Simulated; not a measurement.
Elements on the sites of an ideal bcc lattice, at a guessed lattice constant:

```yaml
crystal:
  lattice:
    - [6.64034, 0.00000, 0.00000]
    - [0.00000, 6.64034, 0.00000]
    - [0.00000, 0.00000, 6.64034]
  atoms:
    - { symbol: Sc, position: [0.00000, 0.00000, 0.50000] }
    - { symbol: Sc, position: [0.50000, 0.00000, 0.50000] }
    - { symbol: Sc, position: [0.75000, 0.25000, 0.25000] }
    - { symbol: Sc, position: [0.00000, 0.50000, 0.50000] }
    - { symbol: Sc, position: [0.25000, 0.75000, 0.25000] }
    - { symbol: Sc, position: [0.50000, 0.50000, 0.50000] }
    - { symbol: Sc, position: [0.25000, 0.75000, 0.75000] }
    - { symbol: Sc, position: [0.75000, 0.75000, 0.75000] }
    - { symbol: Cu, position: [0.00000, 0.00000, 0.00000] }
    - { symbol: Cu, position: [0.50000, 0.00000, 0.00000] }
    - { symbol: Cu, position: [0.00000, 0.50000, 0.00000] }
    - { symbol: Cu, position: [0.25000, 0.25000, 0.25000] }
    - { symbol: Cu, position: [0.50000, 0.50000, 0.00000] }
    - { symbol: Cu, position: [0.25000, 0.25000, 0.75000] }
    - { symbol: Cu, position: [0.75000, 0.75000, 0.25000] }
    - { symbol: Cu, position: [0.75000, 0.25000, 0.75000] }
```

Cell and atoms were relaxed without symmetry on coarser meshes and computed once more. Theory: DFT PBE, scalar-relativistic, plane waves, PAW.

Plane waves to 420 eV, a k mesh through Γ of 5×5×5 on the computed 16-atom cell and Gaussian smearing (0.10 eV); no spin polarisation.

The relaxation ran on 2×2×2 (shifted) and then 3×4×3 k points with a smearing of 0.1 eV, from sites shaken by 0.02 Å.

Question: What does the relaxation give?

Answer: A volume of 17.81 Å³/atom and no gap on the mesh. It lies 0.12 eV/atom below the elements' standard states (static lattices, no corrections for gases). The atoms leave their sites by 0.55 Å (root mean square) and 0.88 Å at most, and the cell stretches by up to 8.1 % at fixed volume.

```yaml
crystal:
  lattice:
    - [6.60839, -0.00244, 0.31676]
    - [-0.00285, 6.25016, -0.00150]
    - [0.31649, -0.00097, 6.91242]
  atoms:
    - { symbol: Sc, position: [0.00081, 0.00976, 0.46649] }
    - { symbol: Sc, position: [0.51541, 0.01185, 0.53499] }
    - { symbol: Sc, position: [0.70622, 0.25122, 0.15362] }
    - { symbol: Sc, position: [0.00106, 0.49268, 0.46623] }
    - { symbol: Sc, position: [0.34883, 0.75157, 0.19843] }
    - { symbol: Sc, position: [0.51539, 0.49079, 0.53504] }
    - { symbol: Sc, position: [0.19816, 0.75137, 0.78588] }
    - { symbol: Sc, position: [0.73718, 0.75193, 0.87741] }
    - { symbol: Cu, position: [0.05601, 0.03792, 0.06059] }
    - { symbol: Cu, position: [0.43611, 0.05869, 0.92421] }
    - { symbol: Cu, position: [0.05611, 0.46452, 0.06025] }
    - { symbol: Cu, position: [0.29940, 0.25140, 0.25549] }
    - { symbol: Cu, position: [0.43620, 0.44457, 0.92458] }
    - { symbol: Cu, position: [0.16127, 0.25107, 0.75037] }
    - { symbol: Cu, position: [0.77634, 0.75115, 0.25447] }
    - { symbol: Cu, position: [0.77060, 0.25176, 0.75757] }
```

Cost: 2 runs of about 7.6 core-minutes in all (earlier runs that led there not counted), on Intel Xeon 6975P-C (Granite Rapids) (shared hosts).